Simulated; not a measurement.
The calculation used an electronic-structure code, DFT PBE, scalar-relativistic, plane waves, PAW. Several structures of Sn2TeAs4 from a search were relaxed, and the powder pattern of one of them was computed from 10° to 70° in 2θ (λ = 1.5406 Å).

Cu Kα1 powder pattern (kinematic, no thermal factors).
2θ (°) (relative intensity): 11.32 (89), 16.85 (18), 22.62 (2), 22.75 (7), 23.34 (58), 25.15 (100), 25.36 (70), 32.04 (9), 32.13 (32), 32.30 (35), 32.82 (3), 34.08 (7), 34.42 (4), 36.26 (18), 36.56 (27), 39.66 (59), 40.16 (15), 41.45 (7), 41.58 (18), 43.64 (16), 45.69 (9), 46.19 (16), 46.40 (20), 46.47 (6), 46.65 (3), 47.23 (14), 47.71 (3), 47.73 (37), 49.27 (15), 51.57 (9), 51.63 (3), 51.91 (1), 52.09 (2), 52.15 (8), 52.16 (7), 52.28 (11), 52.98 (19), 53.31 (19), 55.39 (1), 57.06 (2), 57.38 (6), 57.60 (4), 58.44 (6), 58.85 (4), 59.09 (8), 62.23 (2), 62.83 (6), 63.78 (1), 64.10 (3), 65.23 (2), 65.34 (6), 65.53 (3), 67.00 (3), 67.16 (1), 67.21 (2), 67.60 (2), 67.74 (2), 68.07 (2), 68.20 (4), 68.81 (3), 69.45 (4), 69.83 (3)

Question: Which structure gives it?
A. Space group P-42m (No. 111), tetragonal, a = 5.785 Å, c = 5.997 Å. Sn is surrounded by 4 As at 2.69 Å; around Te lie 4 As at 2.88 Å; As has 2 Sn at 2.69 Å, 1 Te at 2.88 Å, 1 As at 3.08 Å and 2 As at 3.43 Å.
B. Space group Fmm2 (No. 42), orthorhombic, a = 7.855 Å, b = 7.936 Å, c = 15.621 Å. Around Sn lie 4 As at 2.67–2.70 Å; Te has 2 As at 2.66 Å; around As on its first site lie 1 As at 2.48 Å and 2 Sn at 2.70 Å; 1 more site not described.
C. Space group R-3m (No. 166), trigonal, a = 4.074 Å, c = 35.631 Å. Around Sn lie 6 As at 2.87–2.92 Å; Te has 6 As at 2.97 Å; As on its first site is surrounded by 3 As at 2.78 Å and 3 Sn at 2.92 Å; 1 more site not described.

Answer: B. Its strongest line, at 2θ = 25.15°, has d = λ/(2 sin θ) = 3.538 Å and is the (0 2 2) reflection of the conventional Fmm2 cell with a = 7.855 Å, b = 7.936 Å, c = 15.621 Å. The others have their strongest lines at 26.4° (P-42m); 30.8° (R-3m). In energy it is the lowest of those shown.

These are computed cells and needn't be stable.

Cost: 3 of the runs behind this (PBE cell relaxation; inputs of 7 atoms) took 3.7 to 7.6 min of wall time each, on one thread of Intel Xeon Platinum 8488C (Sapphire Rapids). Launch command: `dft run input.yaml --threads 1 --pin off --max-ram 2560MiB --backend cpu --events-out ev --progress --plain --runs-dir out`. The hosts were shared, and the program was a development build.
